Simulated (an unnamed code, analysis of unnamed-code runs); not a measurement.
# Re_S (site 2) in monolayer ReS2: energy, spin and levels, part 2 of 3

Question: what does Re_S (site 2) cost in monolayer ReS2, which spin state does it take, and where do its states lie against the vacuum level? Model: a cell of 48 host atoms with 1 S taken out and 1 Re put in, with vacuum above and below.

unnamed code; plane-wave PAW DFT, PBEsol and LDA; supercells relaxed in a periodic cell with vacuum, the primitive cell and the final single points with the Coulomb interaction cut along the normal.

So far. Step 4 (Band edges against the vacuum level): The band edges were searched for over the zone, on the density of this mesh. The valence top lies 5.81 eV and the conduction bottom 4.35 eV below the vacuum level: a gap of 1.46 eV.

## Step 5: Relaxing the neutral defect

Level of this step: plane-wave PAW DFT, PBEsol, fully periodic cell with vacuum; relaxation of a defect in a monolayer at fixed charge, a uniform background where charged (unnamed code).

Atoms start from random displacements, so no symmetry is imposed. The relaxation runs in a plain periodic cell, 17 Å high against 34 Å with the cut-off, with 14 Å between the perfect sheet and its image; that is cheaper, but a defect with a dipole feels the field of its images there. Several total moments are run in turn (0 without spin polarisation, the others held), because an open shell can settle in more than one spin state.

q0_M3.relax_smeared/input.yaml

```yaml
crystal:
  lattice:
    - [12.8658224, 0.01484607, 0.0]
    - [-6.10523164, 11.08700769, 0.0]
    - [0.0, 0.0, 17.0]
  atoms:
    - { symbol: Re, position: [0.00030567, -0.00012102, 0.49670965] }
    - { symbol: Re, position: [0.18765637, 0.43848819, 0.50329033] }
    - { symbol: Re, position: [0.48686068, 0.21324215, 0.49913935] }
    - { symbol: Re, position: [0.20110131, 0.22512501, 0.50086062] }
    - { symbol: S, position: [0.29596586, 0.12727384, 0.4307865] }
    - { symbol: S, position: [0.31159659, 0.39658226, 0.42090872] }
    - { symbol: S, position: [0.3763652, 0.04178481, 0.57909114] }
    - { symbol: S, position: [0.14626728, 0.06112402, 0.59201865] }
    - { symbol: S, position: [0.39199598, 0.3110933, 0.56921342] }
    - { symbol: S, position: [0.06490282, 0.14687226, 0.39753115] }
    - { symbol: S, position: [0.12305889, 0.29149489, 0.60246885] }
    - { symbol: S, position: [0.04169449, 0.37724314, 0.40798136] }
    - { symbol: Re, position: [0.00030567, 0.49987898, 0.49670965] }
    - { symbol: Re, position: [0.18765637, 0.93848819, 0.50329033] }
    - { symbol: Re, position: [0.48686068, 0.71324215, 0.49913935] }
    - { symbol: Re, position: [0.20110131, 0.72512501, 0.50086062] }
    - { symbol: S, position: [0.29596586, 0.62727384, 0.4307865] }
    - { symbol: S, position: [0.31159659, 0.89658226, 0.42090872] }
    - { symbol: Re, position: [0.3763652, 0.54178481, 0.57909114] }
    - { symbol: S, position: [0.14626728, 0.56112402, 0.59201865] }
    - { symbol: S, position: [0.39199598, 0.8110933, 0.56921342] }
    - { symbol: S, position: [0.06490282, 0.64687226, 0.39753115] }
    - { symbol: S, position: [0.12305889, 0.79149489, 0.60246885] }
    - { symbol: S, position: [0.04169449, 0.87724314, 0.40798136] }
    - { symbol: Re, position: [0.50030567, -0.00012102, 0.49670965] }
    - { symbol: Re, position: [0.68765637, 0.43848819, 0.50329033] }
    - { symbol: Re, position: [0.98686068, 0.21324215, 0.49913935] }
    - { symbol: Re, position: [0.70110131, 0.22512501, 0.50086062] }
    - { symbol: S, position: [0.79596586, 0.12727384, 0.4307865] }
    - { symbol: S, position: [0.81159659, 0.39658226, 0.42090872] }
    - { symbol: S, position: [0.8763652, 0.04178481, 0.57909114] }
    - { symbol: S, position: [0.64626728, 0.06112402, 0.59201865] }
    - { symbol: S, position: [0.89199598, 0.3110933, 0.56921342] }
    - { symbol: S, position: [0.56490282, 0.14687226, 0.39753115] }
    - { symbol: S, position: [0.62305889, 0.29149489, 0.60246885] }
    - { symbol: S, position: [0.54169449, 0.37724314, 0.40798136] }
    - { symbol: Re, position: [0.50030567, 0.49987898, 0.49670965] }
    - { symbol: Re, position: [0.68765637, 0.93848819, 0.50329033] }
    - { symbol: Re, position: [0.98686068, 0.71324215, 0.49913935] }
    - { symbol: Re, position: [0.70110131, 0.72512501, 0.50086062] }
    - { symbol: S, position: [0.79596586, 0.62727384, 0.4307865] }
    - { symbol: S, position: [0.81159659, 0.89658226, 0.42090872] }
    - { symbol: S, position: [0.8763652, 0.54178481, 0.57909114] }
    - { symbol: S, position: [0.64626728, 0.56112402, 0.59201865] }
    - { symbol: S, position: [0.89199598, 0.8110933, 0.56921342] }
    - { symbol: S, position: [0.56490282, 0.64687226, 0.39753115] }
    - { symbol: S, position: [0.62305889, 0.79149489, 0.60246885] }
    - { symbol: S, position: [0.54169449, 0.87724314, 0.40798136] }
basis:
  ecutwfc: 420
  xc_grid: 2
hamiltonian:
  xc: pbesol
kpoints:
  mp_grid: { grid: [1, 1, 1] }
magnetization:
  spin_polarized: true
  initial_magnetization: 3
  spin_locking: { lock_magnetization: hard }
scf:
  occupations: { method: fermi_dirac, width: 0.01 }
  max_iter: 100
output:
  forces: true
relax:
  f_tol: 0.02
  max_steps: 80
  random_displacement: { amplitude: 0.08, seed: 5336 }
```

Run with:

```sh
$ dft run input.yaml --threads 4 --pin off --max-ram 10362MiB --backend cpu --events-out ev --progress --plain --runs-dir out
```

Numbers of over 12 decimals in the logs are rounded to 6 here.

What it wrote:

```text
[...]
Crystal: 48 atoms, lattice volume = 2426.480 Å³
Basis set: ecut = 420 eV, 47459 PW (Γ), exchange–correlation on 180×180×240 points (8 copies of the dense FFT grid, shifted against one another)
Bands: 270, of which v1, the nominal top of the filled ones, is band 221 counted from 1 (220 counted from 0)
Symmetry: 1 space group operations
k-points: 1
[...]
Starting moments: Σ|m| = 3 μB on 48 of 48 sites
[...]
SCF iter   1: F=—  HF=-209971.285897 eV  |F-HF|=—  |Δ(HF+E_count)|=         —  Δρ=1.38e-2 (↑1.37e-2 ↓1.38e-2)  dr2=2.27e1  dr2_m=2.16e-1  M=3.000 μB ∫|m|=3.056 μB  β_m=0.30  ethr=3.10e-3  ⟨swp⟩=8.0  Hψ=2298  notcnv=0  defer=62
[...]
spin=Collinear: Resta preconditioning applied to the charge; magnetization (m = ρ↑ − ρ↓) channel mixes plain (no charge-response kernel on spin).
SCF iter   2: F=—  HF=-209976.961773 eV  |F-HF|=—  |Δ(HF+E_count)|=    5.68e0  Δρ=9.76e-3 (↑9.51e-3 ↓9.76e-3)  dr2=8.75e0  dr2_m=1.42e-1  M=3.000 μB ∫|m|=3.043 μB  β_m=0.56  ethr=3.10e-3  ⟨swp⟩=3.0  Hψ=876  notcnv=0  defer=85
[...]
SCF iter  12: F=-209985.409520 eV  HF=-209985.409520 eV  |F-HF|=1.55e-7  |Δ(HF+E_count)|=   2.91e-7  Δρ=1.53e-6 (↑1.53e-6 ↓1.25e-6)  dr2=2.79e-7  dr2_m=1.93e-8  M=3.000 μB ∫|m|=3.520 μB  ethr=1.84e-10  ⟨swp⟩=2.0  Hψ=1445  notcnv=0
SCF 1 converged in 12 iterations: F = -209985.409520 eV  dr2 = 2.79e-7
[...]
relax step   1: F+E_penalty+E_count = -209985.40951971 eV  Δ(F+E_penalty+E_count) = +0.000e0 eV  max|allowed force component| = 2.861e0 eV/Å  Δτ_max = 0.0000 Å  (12 SCF iters, dr2 threshold 1.00e-5 eV, accepted)
[...]
relax step   2: F+E_penalty+E_count = -209988.48667210 eV  Δ(F+E_penalty+E_count) = -3.077e0 eV  max|allowed force component| = 2.025e0 eV/Å  Δτ_max = 0.1972 Å  (7 SCF iters, dr2 threshold 1.00e-4 eV, accepted)
relax step   3: F+E_penalty+E_count = -209988.96187272 eV  Δ(F+E_penalty+E_count) = -4.752e-1 eV  max|allowed force component| = 1.210e0 eV/Å  Δτ_max = 0.2000 Å  (7 SCF iters, dr2 threshold 1.00e-4 eV, accepted)
relax step   4: F+E_penalty+E_count = -209989.15170191 eV  Δ(F+E_penalty+E_count) = -1.898e-1 eV  max|allowed force component| = 1.905e-1 eV/Å  Δτ_max = 0.2000 Å  (6 SCF iters, dr2 threshold 1.00e-4 eV, accepted)
relax step   5: F+E_penalty+E_count = -209989.16131947 eV  Δ(F+E_penalty+E_count) = -9.618e-3 eV  max|allowed force component| = 3.157e-1 eV/Å  Δτ_max = 0.0574 Å  (7 SCF iters, dr2 threshold 2.27e-6 eV, accepted)
relax step   6: F+E_penalty+E_count = -209989.17044482 eV  Δ(F+E_penalty+E_count) = -9.125e-3 eV  max|allowed force component| = 3.105e-2 eV/Å  Δτ_max = 0.0454 Å  (6 SCF iters, dr2 threshold 6.23e-6 eV, accepted)
[...]
relax step   7: F+E_penalty+E_count = -209989.17112973 eV  Δ(F+E_penalty+E_count) = -6.849e-4 eV  max|allowed force component| = 1.115e-2 eV/Å  Δτ_max = 0.0090 Å  (7 SCF iters, accepted)
SCF converged after 7 iterations
Stability checked in part: among states of this total moment the steps that led to this state did not find it unstable. No probe was made; neither looks for a lower state of another moment (fixed_total_moment; see scf.lower_state_search)
Magnetization: 3.0000 μB (222.0000 up, 219.0000 down)
Absolute magnetization: 3.4808 μB (∫|ρ↑−ρ↓|, with the PAW one-centre terms)
[...]
Per-site moments (μB) at R_I (Å): [(0.00428081, 0.956333), (-0.051943, 0.963392), (0.032659, 0.963040972587), [... 45 left out ...]
Free energy (F): -209989.171130 eV
[...]
Internal energy: -209989.171130 eV  (E = F + TS)
E sigma→0 (E₀):  -209989.171130 eV
Fermi energy:    1.133941 (↑ 1.293571, ↓ 0.767839) eV
[...]
--- Forces (eV/Å), atoms counted from 1 ---
  atom   1  Re    -0.00183398    -0.00150682    -0.00056442
  atom   2  Re     0.00370217     0.00209086     0.00248779
  [... 3 atoms left out ...]
  atom   6  S     -0.00234137     0.00090179     0.00175905
  [... 2 atoms left out ...]
  atom   9  S      0.00278445     0.00062851     0.00256126
  [... 1 atom left out ...]
  atom  11  S      0.00316535     0.00201630     0.00338049
  [... 3 atoms left out ...]
  atom  15  Re     0.00139157     0.00167971    -0.00342608
  [... 1 atom left out ...]
  atom  17  S     -0.00234013    -0.00448476     0.00040969
  [... 1 atom left out ...]
  atom  19  Re    -0.01114933    -0.00189404     0.00096897
  atom  20  S      0.00520721     0.00090102     0.00412244
  [... 16 atoms left out ...]
  atom  37  Re     0.00524610    -0.00250979    -0.00964742
  [... 9 atoms left out ...]
  atom  47  S     -0.00370592    -0.00149795    -0.00217314
  [... 1 atom left out ...]
  max |Σ_I F_I| component: 1.01e-4 eV/Å
--- Relaxed structure (7 steps of the walk, 7 accepted, 0 SCFs on fresh bases) ---
  F+E_penalty+E_count = -209989.17112973 eV   max|allowed force component| = 1.115e-2 eV/Å
  atoms:
    - { symbol: Re, position: [8.895181811211997e-5, -0.000940, 0.496476] }
    - { symbol: Re, position: [0.182583, 0.433532, 0.499647] }
    [... 3 atoms left out ...]
    - { symbol: S, position: [0.311018, 0.396519, 0.418671] }
    [... 2 atoms left out ...]
    - { symbol: S, position: [0.387947, 0.323691, 0.572430] }
    [... 1 atom left out ...]
    - { symbol: S, position: [0.119431, 0.289800, 0.601059] }
    [... 3 atoms left out ...]
    - { symbol: Re, position: [0.488907, 0.711728, 0.498945] }
    [... 1 atom left out ...]
    - { symbol: S, position: [0.296739, 0.625896, 0.431763] }
    [... 1 atom left out ...]
    - { symbol: Re, position: [0.365131, 0.526541, 0.584821] }
    - { symbol: S, position: [0.152781, 0.560518, 0.591528] }
    [... 16 atoms left out ...]
    - { symbol: Re, position: [0.505567, 0.503150, 0.492361] }
    [... 9 atoms left out ...]
    - { symbol: S, position: [0.624013, 0.789893, 0.602021] }
    [... 1 atom left out ...]
```

The job ended after 2.8 min (4 threads of Arm Neoverse V2, shared host; peak memory 3.8 GiB).

In the next tables energies count from the displaced start, and moves from the positions in the input.

The steps of the relaxation:

```tsv
step	energy less that of the first step (eV)	largest force component (eV/Å)
1	0.0000	2.8614
2	-3.0772	2.0248
3	-3.5524	1.2099
4	-3.7422	0.1905
5	-3.7518	0.3157
6	-3.7609	0.0310
7	-3.7616	0.0111
```

The atoms that moved most (Å, from the sites as typed, ahead of the random displacement, the mean shift of all atoms taken out):

```tsv
atom	dx	dy	dz	length
Re19	-0.052	-0.167	0.100	0.202
S9	-0.130	0.141	0.057	0.200
S12	-0.083	-0.040	-0.053	0.106
Re37	0.047	0.038	-0.071	0.093
Re2	-0.036	-0.053	-0.059	0.087
S20	0.086	-0.005	-0.006	0.087
S46	0.017	0.049	-0.052	0.074
S36	0.043	-0.010	-0.035	0.056
```

Neighbours of the ideal centre at the end:

```tsv
atom	distance (Å)
Re19	0.202
Re15	2.362
Re37	2.441
Re2	2.575
S9	2.837
S20	3.005
S17	3.083
S6	3.168
```

All neutral relaxations:

```tsv
moment (μB)	filling	outcome	structures computed	largest displacement from the input (Å)	added thickness (Å)	time
1	fixed	converged	11	0.34	0.07	7.4 min
3	smeared	converged	7	0.20	0.07	2.8 min
```

With the common shift of the atoms taken out, the largest displacement is 0.20 Å, and the sheet with its defect is 0.07 Å thicker than the perfect one.

## Step 6: Energies and states on the vacuum scale

Single points with the cut-off give energies without the images along the normal, and levels against the vacuum; the images in the plane remain.

The cell differs from the one that the last finished run ended in (c 17.000 → 34.000 Å).

q0_M3.point.pbesol/input.yaml

```yaml
crystal:
  lattice:
    - [12.8658224, 0.01484607, 0.0]
    - [-6.10523164, 11.08700769, 0.0]
    - [0.0, 0.0, 34.0]
  atoms:
    - { symbol: Re, position: [8.895e-05, -0.00094012, 0.49823795] }
    - { symbol: Re, position: [0.18258346, 0.43353157, 0.49982341] }
[... 6 atom lines left out ...]
    - { symbol: S, position: [0.38794726, 0.32369063, 0.53621521] }
[... 5 atom lines left out ...]
    - { symbol: Re, position: [0.48890676, 0.71172777, 0.49947247] }
[... 3 atom lines left out ...]
    - { symbol: Re, position: [0.36513096, 0.52654127, 0.54241065] }
    - { symbol: S, position: [0.15278124, 0.56051773, 0.54576408] }
[... 16 atom lines left out ...]
    - { symbol: Re, position: [0.50556743, 0.50315048, 0.49618075] }
[... 10 atom lines left out ...]
    - { symbol: S, position: [0.54163684, 0.87986919, 0.45414272] }
  periodic: [true, true, false]
basis:
  ecutwfc: 420
  xc_grid: 2
hamiltonian:
  xc: pbesol
kpoints:
  mp_grid: { grid: [1, 1, 1] }
magnetization:
  spin_polarized: true
  initial_magnetization: 3
  spin_locking: { lock_magnetization: hard }
scf:
  occupations: { method: fermi_dirac, width: 0.01 }
  max_iter: 100
output:
  forces: true
  eigenvalues: true
  eigenstates: { localisation: true }
  populations: true
checkpoint:
  write: "../q0_M3.point.pbesol.run"
  compress: false
  write_wavefunctions: false
  write_every: 100000
```

What it wrote:

```text
[...]
Crystal: 48 atoms, lattice volume = 4852.960 Å³
Basis set: ecut = 420 eV, 94867 PW (Γ), exchange–correlation on 180×180×480 points (8 copies of the dense FFT grid, shifted against one another)
Bands: 270, of which v1, the nominal top of the filled ones, is band 221 counted from 1 (220 counted from 0)
Symmetry: 1 space group operations
[...]
k-points: 1
[...]
Starting moments: Σ|m| = 3 μB on 48 of 48 sites
[...]
SCF iter   1: F=—  HF=-209978.270721 eV  |F-HF|=—  |Δ(HF+E_count)|=         —  Δρ=1.04e-2 (↑1.03e-2 ↓1.04e-2)  dr2=2.21e1  dr2_m=1.03e0  M=3.000 μB ∫|m|=3.080 μB  β_m=0.30  ethr=3.10e-3  ⟨swp⟩=12.0  Hψ=3564  notcnv=0  defer=31
[...]
SCF iter  15: F=-209989.169642 eV  HF=-209989.169642 eV  |F-HF|=1.86e-9  |Δ(HF+E_count)|=   1.26e-8  Δρ=1.79e-7 (↑1.79e-7 ↓1.63e-7)  dr2=5.02e-9  dr2_m=4.82e-10  M=3.000 μB ∫|m|=3.474 μB  ethr=3.37e-12  ⟨swp⟩=19.5  Hψ=3622  notcnv=0
SCF 1 converged in 15 iterations: F = -209989.169642 eV  dr2 = 5.02e-9
[...]
SCF converged after 15 iterations
[...]
Magnetization: 3.0000 μB (222.0000 up, 219.0000 down)
Absolute magnetization: 3.4810 μB (∫|ρ↑−ρ↓|, with the PAW one-centre terms)
[...]
Per-site moments (μB) at R_I (Å): [(0.00428219, 0.956333), (-0.051907, 0.963392), (0.032647, 0.963041), [... 45 left out ...]
Free energy (F): -209989.169642 eV
[...]
Internal energy: -209989.169642 eV  (E = F + TS)
E sigma→0 (E₀):  -209989.169642 eV
Fermi energy:    -4.787430 (↑ -4.627615, ↓ -5.153206) eV
[...]
--- Forces (eV/Å), atoms counted from 1 ---
  atom   1  Re    -0.00230001    -0.00117734     0.00048094
  atom   2  Re     0.00308336     0.00211876     0.00335448
  [... 3 atoms left out ...]
  atom   6  S     -0.00239500     0.00107024     0.00159041
  [... 2 atoms left out ...]
  atom   9  S      0.00244653     0.00050832     0.00297651
  [... 5 atoms left out ...]
  atom  15  Re     0.00202894     0.00193901    -0.00226470
  [... 1 atom left out ...]
  atom  17  S     -0.00242567    -0.00474085     0.00056694
  [... 1 atom left out ...]
  atom  19  Re    -0.01177312    -0.00225466    -0.00229784
  atom  20  S      0.00567861     0.00074165     0.00380268
  atom  21  S      0.00215021    -0.00047106    -0.00317159
  [... 15 atoms left out ...]
  atom  37  Re     0.00572880    -0.00214666    -0.00900460
  [... 9 atoms left out ...]
  atom  47  S     -0.00392610    -0.00166210    -0.00274564
  [... 1 atom left out ...]
  max |Σ_I F_I| component: 2.57e-5 eV/Å
--- Band table (eV) ---
[...]
° read free of the cell's end (the report's vacuum.weakly_bound_levels)
--- Löwdin populations: 48 sites ---
  site symbol       q [e]    m [muB]
     0     Re     14.5060     0.0060
     1     Re     14.5617    -0.0752
  [... 3 atoms left out ...]
     5      S      6.1376     0.0671
  [... 2 atoms left out ...]
     8      S      6.2930     0.0312
  [... 5 atoms left out ...]
    14     Re     14.5484    -0.0710
  [... 1 atom left out ...]
    16      S      6.2265     0.0699
  [... 1 atom left out ...]
    18     Re     14.6656     2.4252
    19      S      6.1150     0.0284
    20      S      6.2566     0.0130
  [... 15 atoms left out ...]
    36     Re     14.5498    -0.0096
  [... 9 atoms left out ...]
    46      S      6.0485     0.0243
  [... 1 atom left out ...]
  spilling = 0.009415 (of n_electrons = 441.000000)
```

Run time: 2.2 min. Hardware: 4 threads; peak memory 7.2 GiB.

With the cut-off the largest force on the relaxed structure is 0.012 eV/Å, so the structure stays at rest.

States next to the filling edge at the first k-point, on the run's own zero (eigenstates.tsv). The participation number counts the atoms that a state is spread over, of 48; bands count from 0.

```tsv
spin	band	energy (eV)	occupation	participation	largest share on	share
down	213	-6.105	1.00	27.9	S17	0.07
down	214	-6.062	1.00	29.7	Re19	0.08
down	215	-5.976	1.00	32.2	Re19	0.06
down	216	-5.888	1.00	26.9	Re15	0.09
down	217	-5.810	1.00	32.5	Re38	0.08
down	218	-5.731	1.00	29.7	Re2	0.06
down	219	-4.576	0.00	6.1	Re19	0.38
down	220	-4.316	0.00	20.9	Re19	0.12
down	221	-4.246	0.00	3.9	Re19	0.50
down	222	-3.982	0.00	19.7	Re19	0.15
down	223	-3.933	0.00	18.6	Re3	0.14
up	216	-5.935	1.00	33.8	Re15	0.06
up	217	-5.863	1.00	26.0	Re19	0.10
up	218	-5.820	1.00	33.7	Re1	0.06
up	219	-5.538	1.00	4.9	Re19	0.44
up	220	-5.457	1.00	3.6	Re19	0.52
up	221	-4.999	1.00	5.1	Re19	0.42
up	222	-4.256	0.00	25.6	Re19	0.07
up	223	-4.018	0.00	24.7	Re3	0.10
up	224	-3.961	0.00	27.7	Re3	0.07
up	225	-3.909	0.00	30.6	Re25	0.07
up	226	-3.824	0.00	30.9	Re13	0.07
```

Under PBEsol at the zone centre alone, the highest filled state is spin up, spread over 5 of 48 atoms, and the lowest empty one, 0.42 eV above it, is spin down, spread over 6 of 48 atoms.

(Part 2 of 3 ends here.)

[Logs are printed without paths, hosts, clocks, repeated set-up lines and the standing remarks that a program may print on its own settings, such as how far it seeks lower states.]

[Hosts, paths, dates, database ids (printed as entryN), source tags and the programs' standing remarks are cut or masked in the printed files.]

[Maps of the electrostatic potential energy from the unnamed code leave out the sawtooth potential of an applied field or a dipole correction, so their vacuum need not be flat.]
